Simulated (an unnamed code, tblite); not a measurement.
Cd₂TeO: GFN2-xTB, run from Python

These are simulated results from tblite 0.8.0, not measurements. The cell was built from a prototype and was relaxed with r2SCAN in plane waves (unnamed code). It may be hypothetical. All runs are without spin polarisation.

Space group R3m (No. 160), trigonal; a = 4.014 Å, c = 20.960 Å in the conventional setting, 24.37 Å³ an atom. O is surrounded by 4 Cd at 2.15–2.37 Å; Te is surrounded by 4 Cd at 2.76–2.86 Å; Cd is surrounded by 3 O at 2.37 Å and 1 Te at 2.86 Å; Cd is surrounded by 1 O at 2.15 Å and 3 Te at 2.76 Å.

tblite solves periodic systems at the zone centre alone, so the script builds a cluster of 3×3×1 conventional cells (108 atoms), which folds in a coarse mesh of k points.

Input script:

```python
import json
from ase import Atoms
from ase.build import make_supercell
from ase.units import Bohr, GPa, Hartree
from tblite.interface import Calculator

atoms = Atoms(['O', 'Te', 'Cd', 'Cd'],
              cell=[[2.00679699, 1.15862478, 6.98659703], [-2.00679699, 1.15862478, 6.98659703], [0.0, -2.31724956, 6.98659703]],
              scaled_positions=[[-0.001121363, -0.001121363, -0.001121363], [0.506542894, 0.506542894, 0.506542894], [0.642983045, 0.642983045, 0.642983045], [0.101595424, 0.101595424, 0.101595424]],
              pbc=True)
cluster = make_supercell(atoms, [[0, 3, -3], [3, -3, 0], [-1, -1, -1]])
calc = Calculator('GFN2-xTB', cluster.numbers, cluster.positions / Bohr, lattice=cluster.cell[:] / Bohr, periodic=cluster.pbc)
calc.set('temperature', 0.02 / Hartree)
calc.set('max-iter', 150)
res = calc.singlepoint()
levels = res.get('orbital-energies') * Hartree
nv = round(res.get('orbital-occupations').sum() / 2)
cells = len(cluster) // len(atoms)
out = {'energy_per_cell': res.get('energy') * Hartree / cells, 'homo': levels[nv - 1], 'lumo': levels[nv],
       'stress': (-res.get('virial') * Hartree / cluster.get_volume() / GPa).tolist(), 'charges': res.get('charges')[:len(atoms)].tolist(), 'electrons': 2 * nv / cells}
json.dump(out, open('results.json', 'w'))
for key, value in out.items():
    print(key, value)
```

Command: `python run.py`.

Output:

```
------------------------------------------------------------
  cycle        total energy    energy error   density error
------------------------------------------------------------
      1     -205.5078007231  -2.0593470E+02   5.7940033E-01
      2     -196.2012003343   9.3066004E+00   6.5014787E-01
      3     -223.6351329513  -2.7433933E+01   3.1446473E-01
      4     -200.8563755995   2.2778757E+01   4.2892938E-01
      5     -228.2779489648  -2.7421573E+01   1.6346128E-01
      6     -227.9584843690   3.1946460E-01   1.7487915E-01
      7     -198.0687946324   2.9889690E+01   2.8432215E-01
      8     -225.6332960144  -2.7564501E+01   1.3536906E-01
      9     -226.1414673146  -5.0817130E-01   1.0954586E-01
     10     -225.1035331040   1.0379342E+00   1.3691005E-01
     11     -225.3980344906  -2.9450139E-01   1.2847421E-01
     12     -226.8328609544  -1.4348265E+00   1.0571583E-01
     13     -225.6462030019   1.1866580E+00   1.0963809E-01
     14     -226.0869362541  -4.4073325E-01   9.3894994E-02
     15     -226.9891202576  -9.0218400E-01   6.1120573E-02
     16     -226.9109817762   7.8138481E-02   6.5391107E-02
     17     -226.8998428605   1.1138916E-02   5.7023451E-02
     18     -227.2342653973  -3.3442254E-01   4.9674239E-02
     19     -227.9130229502  -6.7875755E-01   4.8923906E-02
     20     -227.9303191207  -1.7296171E-02   4.5653877E-02
     21     -227.9307348298  -4.1570915E-04   4.5717733E-02
     22     -227.9688117024  -3.8076873E-02   4.5038857E-02
     23     -228.0626128183  -9.3801116E-02   4.2225737E-02
     24     -228.1028497317  -4.0236913E-02   3.9681444E-02
     25     -227.6811095974   4.2174013E-01   3.8275584E-02
     26     -228.0372560617  -3.5614646E-01   2.7482723E-02
     27     -228.1044240712  -6.7168010E-02   2.5168648E-02
     28     -228.0980186747   6.4053965E-03   2.4584342E-02
     29     -228.1047778215  -6.7591468E-03   2.4328383E-02
     30     -228.0505082807   5.4269541E-02   2.4785817E-02
     31     -228.0362706684   1.4237612E-02   2.5356022E-02
     32     -228.0760986185  -3.9827950E-02   2.4313043E-02
     33     -228.0791865555  -3.0879370E-03   2.4166122E-02
     34     -228.1221131098  -4.2926554E-02   2.2943562E-02
     35     -228.1280347238  -5.9216140E-03   2.2715802E-02
     36     -228.1668808293  -3.8846105E-02   2.0116278E-02
     37     -228.2621961231  -9.5315294E-02   1.3779036E-02
     38     -228.2526260056   9.5701174E-03   1.5058392E-02
     39     -228.2986778003  -4.6051795E-02   1.1825257E-02
     40     -228.3024082714  -3.7304712E-03   1.1568981E-02
     41     -228.3016053650   8.0290648E-04   1.1637513E-02
     42     -228.2935148698   8.0904951E-03   1.2926745E-02
     43     -228.2902607165   3.2541533E-03   1.3134645E-02
     44     -228.2966936376  -6.4329211E-03   1.2414053E-02
     45     -228.2620374467   3.4656191E-02   1.4117270E-02
     46     -228.3152557136  -5.3218267E-02   8.1691526E-03
     47     -228.2482965767   6.6959137E-02   1.4258799E-02
     48     -228.3065497897  -5.8253213E-02   9.3805993E-03
     49     -228.3265102668  -1.9960477E-02   6.3548553E-03
     50     -228.3369458534  -1.0435587E-02   3.3293087E-03
     51     -228.3384896715  -1.5438182E-03   2.4485433E-03
     52     -228.3370551912   1.4344804E-03   3.2287660E-03
     53     -228.3381507754  -1.0955842E-03   2.7976533E-03
     54     -228.3383116203  -1.6084494E-04   2.7231931E-03
     55     -228.3385643142  -2.5269385E-04   2.6093216E-03
     56     -228.3388831079  -3.1879368E-04   2.4269196E-03
     57     -228.3391693692  -2.8626135E-04   2.4195599E-03
     58     -228.3391621785   7.1907248E-06   2.4342696E-03
     59     -228.3370617205   2.1004580E-03   3.6318713E-03
     60     -228.3359141502   1.1475703E-03   3.4380084E-03
     61     -228.3326256768   3.2884733E-03   4.1139995E-03
     62     -228.3321468839   4.7879298E-04   4.2232257E-03
     63     -228.3300704092   2.0764746E-03   4.6665582E-03
     64     -228.3280181122   2.0522970E-03   5.0347807E-03
     65     -228.3277318778   2.8623441E-04   5.0487833E-03
     66     -228.3296556216  -1.9237438E-03   4.6417842E-03
     67     -228.3343481503  -4.6925287E-03   3.5213839E-03
     68     -228.3358847593  -1.5366090E-03   2.9896193E-03
     69     -228.3358819913   2.7680101E-06   3.0263611E-03
     70     -228.3365736438  -6.9165248E-04   2.8645868E-03
     71     -228.3346170489   1.9565949E-03   3.2898149E-03
     72     -228.3342048736   4.1217522E-04   3.2872982E-03
     73     -228.3385389141  -4.3340405E-03   1.5797737E-03
     74     -228.3394072773  -8.6836314E-04   6.6381229E-04
     75     -228.3390672993   3.3997798E-04   9.9454644E-04
     76     -228.3393454637  -2.7816444E-04   6.6331646E-04
     77     -228.3394156386  -7.0174836E-05   5.4398587E-04
     78     -228.3393909718   2.4666777E-05   5.8755230E-04
     79     -228.3394682736  -7.7301858E-05   4.2490221E-04
     80     -228.3395226313  -5.4357610E-05   3.0057262E-04
     81     -228.3395105767   1.2054595E-05   3.5812962E-04
     82     -228.3395014892   9.0875038E-06   3.9043331E-04
     83     -228.3394475592   5.3929930E-05   5.4790899E-04
     84     -228.3393479254   9.9633803E-05   7.6049411E-04
     85     -228.3394708163  -1.2289091E-04   6.2487249E-04
     86     -228.3395092174  -3.8401081E-05   5.2787192E-04
     87     -228.3394982254   1.0992032E-05   4.4057737E-04
     88     -228.3394808248   1.7400578E-05   4.2024563E-04
     89     -228.3394735358   7.2889991E-06   4.5002597E-04
     90     -228.3394638864   9.6493867E-06   4.7691630E-04
     91     -228.3393611386   1.0274779E-04   6.1733343E-04
     92     -228.3394115079  -5.0369320E-05   5.1792216E-04
     93     -228.3394996447  -8.8136775E-05   3.3203995E-04
     94     -228.3394933319   6.3128283E-06   3.7209246E-04
     95     -228.3395059849  -1.2652981E-05   2.5651984E-04
     96     -228.3395047158   1.2691162E-06   2.6591218E-04
     97     -228.3394898450   1.4870720E-05   3.2585403E-04
     98     -228.3394416816   4.8163427E-05   4.4644784E-04
     99     -228.3394069451   3.4736515E-05   4.8627076E-04
    100     -228.3394672879  -6.0342800E-05   3.4642040E-04
    101     -228.3394967689  -2.9481002E-05   2.5116462E-04
    102     -228.3394966853   8.3622382E-08   2.5163840E-04
    103     -228.3395027686  -6.0833444E-06   2.2359165E-04
    104     -228.3394670120   3.5756616E-05   3.4567627E-04
    105     -228.3395119498  -4.4937767E-05   1.8056019E-04
    106     -228.3395110558   8.9392242E-07   1.8544929E-04
    107     -228.3395068100   4.2458494E-06   2.1221402E-04
    108     -228.3395238715  -1.7061507E-05   1.3357758E-04
    109     -228.3395156755   8.1960134E-06   1.6080892E-04
    110     -228.3395044844   1.1191117E-05   2.1021564E-04
    111     -228.3395226017  -1.8117296E-05   8.6236692E-05
    112     -228.3395249060  -2.3043092E-06   6.4719647E-05
    113     -228.3395240250   8.8094239E-07   6.2537913E-05
    114     -228.3395250489  -1.0238525E-06   4.9100820E-05
    115     -228.3395243017   7.4717116E-07   6.0116864E-05
    116     -228.3395253161  -1.0143521E-06   3.7869115E-05
    117     -228.3395255827  -2.6663520E-07   2.9847355E-05
    118     -228.3395255824   3.1386094E-10   2.9857087E-05
    119     -228.3395256832  -1.0081797E-07   2.6281291E-05
    120     -228.3395259119  -2.2868204E-07   1.5714476E-05
------------------------------------------------------------

energy_per_cell -230.12722163738658
homo -9.731163045469074
lumo -9.73116229058792
stress [[8.575225610838821, -5.2351308944616886e-05, -2.0115967734553183e-06], [-5.2351308944732705e-05, 8.575159128702856, 3.864235981156211e-06], [-2.011596773437071e-06, 3.864235981128247e-06, 1.440922891722857]]
charges [-0.6007191750564631, -0.060504766353005224, 0.3924019081655744, 0.26882773826513406]
electrons 16.0
```

The cycle table is in hartree for the whole cluster, and the lines after it are in eV (the energy for one cell). The printed stress is in GPa and positive in compression, and the pressure is its mean diagonal.

GFN2-xTB gives no gap at the points read. On the same cell, plane-wave PBE (unnamed code, 8×8×8 k points and the special points) gives no gap (an overlap of 0.50 eV at the points read) and r2SCAN no gap (an overlap of 0.49 eV at the points read); on shared hosts these took about 18 and 55 core-seconds on the 4-atom cell. Spin-orbit coupling, left out in all these runs, can cut or reorder the gap by tenths of an eV, up to about 1 eV with Pb or Bi.

The pressure on this cell is 6.2 GPa (positive in compression).

xTB was fitted mostly to molecules, and a small cluster samples few k points, so gaps, pressures and kinks along a curve can be far from a solid's.

No spin-orbit coupling is included; it can move band edges with weight on the heavy atoms by tenths of an eV.
